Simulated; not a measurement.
Trial structures of LuAs₃N₄

LuAs₃N₄ was placed in 7 structures, borrowed from other compounds or built from prototypes, and relaxed with PBEsol and then r2SCAN+rVV10, symmetry kept. Energies are static, from a final single point; gaps are the least over its mesh and special points. All cells are spin-unpolarised, without nuclear motion, and some may be hypothetical.

```json
{"start": "MgZn3O4 type (No. 8)", "ends in": "Cm", "volume (Å³/atom)": "13.37", "energy, r2SCAN+rVV10 (meV/atom)": "42", "gap, r2SCAN+rVV10 (eV)": "0.77", "shaken (PBEsol)": "falls 146 meV"}
{"start": "CdHg3Te4 type (No. 215)", "ends in": "P-43m", "volume (Å³/atom)": "15.02", "energy, r2SCAN+rVV10 (meV/atom)": "515", "gap, r2SCAN+rVV10 (eV)": "metal", "shaken (PBEsol)": "falls 606 meV"}
{"start": "VCu3S4 type (No. 215)", "ends in": "P-43m", "volume (Å³/atom)": "20.67", "energy, r2SCAN+rVV10 (meV/atom)": "1249", "gap, r2SCAN+rVV10 (eV)": "metal", "shaken (PBEsol)": "not tested"}
{"start": "CaCd3O4 type (No. 65)", "ends in": "Cmmm", "volume (Å³/atom)": "12.29", "energy, r2SCAN+rVV10 (meV/atom)": "369", "gap, r2SCAN+rVV10 (eV)": "metal", "shaken (PBEsol)": "falls 240 meV"}
{"start": "VAg3O4 type (No. 121)", "ends in": "I-42m", "volume (Å³/atom)": "12.77", "energy, r2SCAN+rVV10 (meV/atom)": "137", "gap, r2SCAN+rVV10 (eV)": "metal", "shaken (PBEsol)": "falls 164 meV"}
{"start": "NbTl3S4 type (No. 217)", "ends in": "Im-3m", "volume (Å³/atom)": "11.51", "energy, r2SCAN+rVV10 (meV/atom)": "1001", "gap, r2SCAN+rVV10 (eV)": "metal", "shaken (PBEsol)": "falls 937 meV"}
{"start": "MgZn3S4 type (No. 6)", "ends in": "Pm", "volume (Å³/atom)": "13.26", "energy, r2SCAN+rVV10 (meV/atom)": "0", "gap, r2SCAN+rVV10 (eV)": "0.59", "shaken (PBEsol)": "falls 131 meV"}
```
Energies count from the lowest cell; the last column tells what a randomly displaced small cell does when relaxed without symmetry, which tests only the distortions that fit it.

Of the symmetric cells the lowest is the one started from MgZn3S4 type (No. 6), which ends in Pm (No. 6), 42 meV an atom below the next (MgZn3O4 type (No. 8)). With PBEsol alone and the shaken cells counted, the lowest of the cells computed is the shaken one from CdHg3Te4 type (No. 215) (R3), about 170 meV an atom below the lowest symmetric cell, that from MgZn3S4 type (No. 6). Other structures, not tried here, could lie lower.

The cells shaken are PBEsol's, whose volumes can differ from those tabled by ten per cent. The falls are PBEsol's, in meV an atom on the shaken cell's own mesh; a cell that falls isn't a minimum, and its place in the table may change once it distorts.

The cells in order of energy (the first three):
- MgZn3S4 type (No. 6): Pm, 13.26 Å³ an atom. Lu has 6 N at 2.35–2.44 Å; As has 2 N at 1.87–1.88 Å; As has 2 N at 1.87 Å; As has 2 N at 1.86–1.87 Å; N has 1 As at 1.87 Å and 2 Lu at 2.35–2.41 Å; N has 2 As at 1.87–1.88 Å; N has 2 As at 1.87 Å and 2 Lu at 2.44 Å; N has 1 As at 1.86 Å and 2 Lu at 2.42–2.43 Å.
- MgZn3O4 type (No. 8): Cm, 13.37 Å³ an atom. Lu has 6 N at 2.22–2.46 Å; As has 2 N at 1.87–1.95 Å; As has 2 N at 1.85–1.92 Å; As has 2 N at 1.80–1.90 Å; N has 1 As at 1.80 Å and 1 Lu at 2.22 Å; N has 2 As at 1.92–1.95 Å and 1 Lu at 2.42 Å; N has 2 As at 1.87–1.90 Å and 2 Lu at 2.44 Å; N has 1 As at 1.85 Å and 2 Lu at 2.41–2.46 Å.
- VAg3O4 type (No. 121): I-42m, 12.77 Å³ an atom. Lu has 4 N at 2.29 Å; As has 4 N at 2.21 Å; As has 4 N at 1.83 Å; N has 3 As at 1.83–2.21 Å and 1 Lu at 2.29 Å.

The lowest symmetric cell:
```
CELL_PARAMETERS angstrom
4.67942 0.00000 0.09302
0.00000 4.72307 0.00000
0.09538 0.00000 4.80178
ATOMIC_POSITIONS crystal
Lu 0.54693 0.00000 0.75927
As 0.50803 0.50000 0.23041
As 0.02366 0.50000 0.78564
As 0.01242 0.00000 0.28407
N 0.04348 0.00000 0.67117
N 0.11654 0.50000 0.16103
N 0.62773 0.50000 0.85336
N 0.61721 0.00000 0.25503
```

The runs are scalar-relativistic, without spin-orbit coupling.

Wall time of the runs with 8 atoms in the input: r2SCAN+rVV10 single point (7 runs), 5.1 to 66 s each; r2SCAN+rVV10 relaxation (7 runs), 10 s to 3.8 min each; PBEsol relaxation (13 runs), 11 s to 4.6 min each. They ran on 4 threads of various Arm Neoverse and Intel Xeon processors. Launch command: `dft run input.yaml --threads 4 --pin off --max-ram 4608MiB --backend cpu --events-out ev --progress --plain --runs-dir out`. The times give a sense of scale, and aren't a controlled comparison. The hosts were shared, so the times are rough. The program was a development build.
